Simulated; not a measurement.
C started on an O site in cubic perovskite BaZrO3, 40 atoms, charge 0

All numbers come from an electronic-structure code (PAW, plane waves, no spin–orbit coupling) at the single k point (¼, ¼, ¼) without its symmetry partners. The atoms were relaxed with PBEsol in a fixed cell; other functionals are single points on those atoms unless said otherwise. The valence top and gap of the host come from its small cell on a dense mesh, with the band extrema sought between the mesh points, lined up by the mean potential, PBEsol gap 3.17 eV, HSE06 gap 4.74 eV, r²SCAN gap 3.78 eV.

Cell: a = 8.362 Å, b = 8.362 Å, c = 8.362 Å, α = 90.00°, β = 90.00°, γ = 90.00°.

Nearest atoms after relaxation, from the placed atom (for vacancies from the middle of the vacant sites): Zr at 2.22 Å, Zr at 2.22 Å, Ba at 2.86 Å, O at 2.89 Å, O at 2.91 Å, Ba at 2.95 Å, Ba at 2.97 Å, O at 2.98 Å.

Chemical potentials μ are those of reference phases of the elements at zero temperature by the same functional (the usual solids, diamond for C, grey Sn, and the molecules H2, N2, O2, F2, Cl2, Br2 and S8).

| functional | E(defect) − E(host) − Σ nμ + q·E_VBM (eV) | monopole (eV) | alignment (eV) | formation energy at E_F = VBM (eV) | moment (μB) | wall time, shared host |
| --- | --- | --- | --- | --- | --- | --- |
| PBEsol | 9.18 | 0.00 | 0.00 | 9.18 | 2.0 | 16 s on NVIDIA GB300 (relaxation) |
| HSE06 | 9.17 | 0.00 | 0.00 | 9.17 | 2.0 | 24 s on NVIDIA GB300 |
| r²SCAN | 9.20 | 0.00 | 0.00 | 9.20 | 2.0 | 6.6 s on NVIDIA GB300 |

HSE06 one-electron levels near the gap (the ten most localised at most), from the host's valence top:

| level (eV) | spin | filling | atoms sharing it | element of the atom with most weight |
| --- | --- | --- | --- | --- |
| -0.28 | down | 1.00 | 13.8 | spread |
| -0.22 | up | 1.00 | 17.8 | spread |
| -0.13 | up | 1.00 | 17.7 | spread |
| -0.11 | down | 1.00 | 18.0 | spread |
| 0.83 | up | 1.00 | 2.8 | C |
| 0.91 | up | 1.00 | 2.7 | C |
| 1.06 | up | 1.00 | 2.8 | C |
| 1.61 | down | 1.00 | 2.8 | C |
| 3.91 | down | 0.00 | 3.2 | C |
| 4.01 | down | 0.00 | 3.1 | C |

r²SCAN one-electron levels near the gap (the ten most localised at most), from the host's valence top:

| level (eV) | spin | filling | atoms sharing it | element of the atom with most weight |
| --- | --- | --- | --- | --- |
| -0.26 | down | 1.00 | 13.1 | spread |
| -0.22 | up | 1.00 | 17.7 | spread |
| -0.20 | down | 1.00 | 17.3 | spread |
| -0.20 | up | 1.00 | 17.8 | spread |
| 0.69 | up | 1.00 | 3.0 | C |
| 0.77 | up | 1.00 | 2.9 | C |
| 1.09 | up | 1.00 | 2.8 | C |
| 1.57 | down | 1.00 | 2.8 | C |
| 2.89 | down | 0.00 | 3.2 | C |
| 2.99 | down | 0.00 | 3.2 | C |

All elements are taken at their own reference at once; growth conditions shift these energies, within the limits that competing phases set.

The ideal cubic host may itself distort, and that gain is in these energies.

One k point and a cell of this size can leave errors of several tenths of an eV in such numbers.
